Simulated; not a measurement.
Input

```yaml
crystal:
  lattice:
    - [0.0, 1.8487038023, 1.8487038023]
    - [1.8487038023, 0.0, 1.8487038023]
    - [1.8487038023, 1.8487038023, 0.0]
  atoms:
    - { symbol: Rh, position: [0.0, 0.0, 0.0] }
hamiltonian:
  xc: r2scan
  pseudopotentials:
    kind: paw
    paw:
      Rh: "pseudopotentials/Rh.paw"
basis:
  ecutwfc: 500
  fft_grid_basis: typed
kpoints:
  mp_grid: { grid: [23, 23, 23], shift: [0, 0, 0] }
magnetization:
  spin_polarized: false
scf:
  occupations: { method: fermi_dirac, width: 0.1 }
output:
  stress: true
```

Output

```
Engine: dft, x86_64-unknown-linux-gnu
Pseudopotentials: kind: paw
Pseudopotential: Rh, paw, valence charge 17, recommended cutoff 500 eV (meta_gga) 
Functional definition: r2SCAN
  parameter k0 = 0.174
  parameter k1 = 0.065
  parameter a1 = 4.9479
  exchange = r2scan_x(k0 = k0, k1 = k1, a1 = a1)
  correlation = r2scan_c
Crystal: 1 atoms, lattice volume = 12.637 Å³
Basis set: ecut = 500 eV, 331 PW (Γ), exchange–correlation on 80×80×80 points (64 copies of the dense FFT grid, shifted against one another)
Bands: 13, of which v1, the nominal top of the filled ones, is band 9 counted from 1 (8 counted from 0)
Symmetry: 48 space group operations
Space group: Fm-3m (ITA 225), of the structure as read, at distance tolerance 2.3e-5 Å
k-points: 364 of 12167
Non-local potential: Rh, projectors of the file, l = 0: 3, l = 1: 2, l = 2: 2, l = 3: 1
PAW form: soft (Blöchl's): semilocal exchange-correlation on the pseudo side does not see the compensation charge
PAW frozen core: Rh, regenerated for the run's functional (the file was generated under x = pbe(κ = 0.804, μ = 0.2195149727645171), c = pbe(β = 0.06672455060314922))
PAW one-centre angular grid: Rh, 590 points (default); XC on 160 Gauss nodes
Initial density: superposition of atomic densities (neutral atoms: chi_scale 0, normalization atom), corrected by the library's trained network
Initial wavefunctions: pseudopotential atomic-orbital guess
Functional: x = r2scan, c = r2scan; τ floored in thin density (d = 2e-4 eV/Å³)
SCF iter   1: F=—  HF=-6415.188401 eV  |F-HF|=—  |Δ(HF+E_count)|=         —  Δρ=1.06e-2  dr2=3.98e-3  dr2_τ=1.38e-2  ethr=1.77e-3  ⟨swp⟩=5.4  Hψ=27075  notcnv=0
SCF iter   2: F=—  HF=-6415.202703 eV  |F-HF|=—  |Δ(HF+E_count)|=   1.43e-2  Δρ=5.76e-3  dr2=1.38e-3  dr2_τ=1.95e-4  ethr=2.34e-5  ⟨swp⟩=2.1  Hψ=10798  notcnv=0
SCF iter   3: F=—  HF=-6415.203042 eV  |F-HF|=—  |Δ(HF+E_count)|=   3.39e-4  Δρ=1.82e-3  dr2=3.96e-4  dr2_τ=2.91e-5  ethr=8.13e-6  ⟨swp⟩=2.2  Hψ=6547  notcnv=0
SCF iter   4: F=—  HF=-6415.202954 eV  |F-HF|=—  |Δ(HF+E_count)|=   8.80e-5  Δρ=4.07e-4  dr2=1.37e-5  dr2_τ=3.96e-6  ethr=2.33e-6  ⟨swp⟩=2.4  Hψ=6592  notcnv=0
SCF iter   5: F=—  HF=-6415.202959 eV  |F-HF|=—  |Δ(HF+E_count)|=   4.78e-6  Δρ=7.49e-5  dr2=2.58e-7  dr2_τ=6.95e-8  ethr=8.05e-8  ⟨swp⟩=2.0  Hψ=6165  notcnv=0
SCF iter   6: F=-6415.202960 eV  HF=-6415.202960 eV  |F-HF|=6.32e-9  |Δ(HF+E_count)|=   5.64e-7  Δρ=6.16e-6  dr2=2.67e-9  dr2_τ=4.85e-10  ethr=5.88e-10  ⟨swp⟩=4.8  Hψ=16493  notcnv=0
SCF 1 converged in 6 iterations: F = -6415.202960 eV  dr2 = 2.67e-9
SCF converged after 6 iterations
Free energy (F): -6415.202960 eV
Harris-Foulkes:  -6415.202960 eV  (|F-HF|=6.32e-9)
Internal energy: -6415.166781 eV  (E = F + TS)
E sigma→0 (E₀):  -6415.184870 eV
Entropy (-TS):   -0.036179 eV (-36.179 meV/atom)
Fermi energy:    24.732287 eV
--- Per-component energies (eV) ---
  E_band       = -65.250473
  E_kinetic    = 576.540920
  E_local      = -1460.706161  (includes V_loc(G=0)·N_el)
  E_nonlocal   = 355.497820
  E_hartree    = 516.531015
  E_xc         = -218.071082
  E_vxc        = -316.004632  (∫ρ·V_xc dr)
  E_paw        = -3604.418247  (= ΣΔE_a)
  E_vpaw       = -274.985391  (= ΣTr[D̂ρ^β])
  E_aug_tail   = 0.000522  (compensation charges beyond the density's cutoff)
  E_vtau       = 21.344693  (kinetic-family band-sum trace: ∫τ·v_τ [+ j·A + Jᵃ·Aᵃ] dr)
  E_ewald      = -2580.171609
  E_core_change = -0.369959  (= ΣΔE_core)
  E_smearing   = -0.036179  (= −TS)
  E_closure    = -0.000000  (closes the sum)
  Σ components = -6415.202960   (vs F -6415.202960, Δ=0.00e0)
--- Stress (GPa, compression-positive) ---
       28.884640       0.000000       0.000000
        0.000000      28.884640       0.000000
        0.000000      -0.000000      28.884640
  P = ⅓ Tr σ = 28.8846 GPa (288.846 kbar)
```

The r2SCAN equation of state behind this took 9.2 s of wall time on one thread (processor not recorded). The program was a development build.
